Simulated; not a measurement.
# Surface calculation: fcc Cu (110), 6 layers

The slab is cut from the fcc crystal, the stable phase, as relaxed on PAW files (11.44 Å³/atom), with 16 Å of vacuum and a dipole correction:

```yaml
crystal:
  lattice:
    - [2.52881, 0.00000, 0.00000]
    - [0.00000, 3.57628, 0.00000]
    - [0.00000, 0.00000, 22.32200]
  atoms:
    - { symbol: Cu, position: [0.25000, 0.25000, 0.35839] }
    - { symbol: Cu, position: [0.75000, 0.75000, 0.41503] }
    - { symbol: Cu, position: [0.25000, 0.25000, 0.47168] }
    - { symbol: Cu, position: [0.75000, 0.75000, 0.52832] }
    - { symbol: Cu, position: [0.25000, 0.25000, 0.58497] }
    - { symbol: Cu, position: [0.75000, 0.75000, 0.64161] }
```

Computed with an electronic-structure code; functional r²SCAN, scalar-relativistic. Settings: a Γ-centred 13×9×1 k mesh, Fermi–Dirac smearing of 0.05 eV, no spin polarisation. Methods: LAPW: all electrons, basis error target 1 meV/atom; PAW: frozen-core files, cutoff 500 eV.

The bulk energy comes from a cell in the slab's orientation on a 13×9×13 mesh. The surface energy is (E(slab) − N·E(bulk))/2A at zero smearing, the mean of both faces; thin slabs carry quantum-size effects.

The PAW files were made under PBE.

Q: As cut, the LAPW slab lies 2.182 eV above 6 atoms of bulk. What surface energy is that?

A: Over two faces of 9.04 Å² it is 120.7 meV/Å², and times 16.02 J/m² per eV/Å² that gives γ = 1.933 J/m².

| method | γ as cut (J/m²) | γ relaxed (J/m²) | Φ as cut (eV) | Φ relaxed (eV) |
| --- | --- | --- | --- | --- |
| LAPW | 1.933 | ? | 4.43 | 4.46 |

Q: Fill in "γ relaxed (J/m²)" for the row "LAPW".

A: 1.881.

Q: How do the spacings between the planes relax?

A: From the bottom face up: d12 -10.4 % of 1.264 Å, d23 +5.1 % of 1.264 Å, d34 -2.7 % of 1.264 Å, d45 +5.1 % of 1.264 Å, d56 -10.4 % of 1.264 Å.

Q: A field of 0.2 V/Å is applied along the normal, atoms held. What follows?

A: LAPW finds an induced dipole of 0.0906 e·Å a cell (PAW 0.0906), that is 9.06 Å for 4πα over the area, against 6.15 Å between the outer atoms.

Q: A 2p core hole is made on one atom of each kind in every 1×1 cell (PAW hole dataset, neutral cell, valence without spin). What does it cost by layer?

A: layer 1 942.36 eV, layer 2 942.63 eV, layer 3 942.67 eV. Shifts between layers mean more than the absolute values, and a whole layer of holes screens otherwise than one hole.

Q: In the relaxed 1×1 cell, replace the outer, then the middle Cu by Zn, which changes a whole layer. What shift does this Z+1 picture give?

A: E(outer) − E(middle) = -0.28 eV by LAPW and -0.28 eV by PAW; a positive value puts the surface line at higher binding energy.

Timing: 13 timed runs behind this (inputs of 2 to 6 atoms) took 4.1 s to 5.9 min of wall time each (median 3.3 min), on 2 threads of Arm Neoverse V2. Launch command: `dft run input.yaml --threads 2 --pin off --max-ram 4096MiB --backend cpu --events-out ev --progress --plain --runs-dir out`. The hosts were shared with other jobs. The program was a development build.
